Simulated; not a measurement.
Polymorphs of Ba2C

Theory: DFT PBE, scalar-relativistic, plane waves, PAW. Settings: cutoff 420 eV, Γ-centred meshes spaced at most about 0.3 Å⁻¹, and about 0.25 Å⁻¹ or finer for metals (2π included), Gaussian smearing. Spin is collinear in cells that carry moments; the others ran without spin or lost their moments.

The zero of energy is the elements' standard structures at the same level; no fitted shifts are applied.

All energies are static (0 K, no zero-point motion). Only the structures computed here compete, so a lower one can exist. For metals, differences of a few meV/atom aren't resolved. The reference form of C is held partly by dispersion forces, which this level lacks. Another magnetic order may lie lower.

Invented guesses were relaxed alike, and ends that match in structure, energy and magnetic state were merged. ΔE counts from the first row. Coordination counts C atoms around Ba (those within 1.25 times the shortest such distance or 1.15 times the sum of covalent radii; a plus sign parts nearer from farther groups; the shortest distance is added where it is long for a bond; a slash parts the counts of unlike sites). The ends were matched against large subsets of the Crystallography Open Database and the Materials Project, so a missing match doesn't prove that a structure is unreported.

```tsv
#	reached from	type and space group	atoms	Å³/atom	coordination	ΔE (meV/atom)	gap on mesh (eV)	moments	in databases
1	close-packed metal layers stacked AB	anti-cadmium iodide, P-3m1 (No. 164)	3	38.0	Ba 3	0	0.00	none	no match
2	anti-cadmium chloride type (R-3m)	anti-cadmium chloride, R-3m (No. 166)	3	37.7	Ba 3	1	0.00	none	no match
3	ordered vacancies on the anion sites of tungsten carbide	Pmc2_1 (No. 26)	6	39.1	Ba 2/4	133	0.00	none	no match
4	ordered vacancies on the anion sites of rock salt	P4/nmm (No. 129)	6	37.4	Ba 1/1+4	177	0.00	parallel, 0.6 μB	no match
5	ThSi2 type (I4_1/amd)	I4_1/amd (No. 141)	6	33.8	Ba 4	186	0.00	none	no match
6	random cell	P4/mmm (No. 123)	3	34.6	Ba 2/4	214	0.00	none	no match
7	random cell	P6/mmm (No. 191)	6	33.4	Ba 4/6 from 4.4 Å	236	0.00	parallel, 0.8 μB	no match
8	AlB2 type (P6/mmm)	P6/mmm (No. 191)	3	27.4	Ba 6 from 3.5 Å	1038	0.00	none	no match
```

The first two are tied within the noise. The first: Space group P-3m1 (No. 164), trigonal, a = 4.174 Å, c = 7.553 Å. Around Ba lie 3 C at 2.84 Å, 3 Ba at 3.85 Å and 6 Ba at 4.17 Å; C is surrounded by 6 Ba at 2.84 Å. Its energy over the elements is +0.56 eV/atom. A positive value: parting into the elements would lower its energy. An observed structure of this formula, if there is one, may be missing.

```cif
data_structure
_symmetry_space_group_name_H-M 'P-3m1'
_symmetry_Int_Tables_number 164
_cell_length_a 4.1742
_cell_length_b 4.1742
_cell_length_c 7.5528
_cell_angle_alpha 90.000
_cell_angle_beta 90.000
_cell_angle_gamma 120.000
_cell_volume 113.97
loop_
_atom_site_label
_atom_site_type_symbol
_atom_site_symmetry_multiplicity
_atom_site_Wyckoff_symbol
_atom_site_fract_x
_atom_site_fract_y
_atom_site_fract_z
_atom_site_occupancy
Ba1 Ba 2 d 0.33333 0.66667 0.69848 1
C1 C 1 b 0.00000 0.00000 0.50000 1
```

The second: Space group R-3m (No. 166), trigonal, a = 4.172 Å, c = 22.510 Å. Ba has 3 C at 2.84 Å, 3 Ba at 3.85 Å and 6 Ba at 4.17 Å; C has 6 Ba at 2.84 Å. Counting C atoms around Ba, the first and the second both have Ba 3. Cells relaxed within their symmetry can be saddle points.
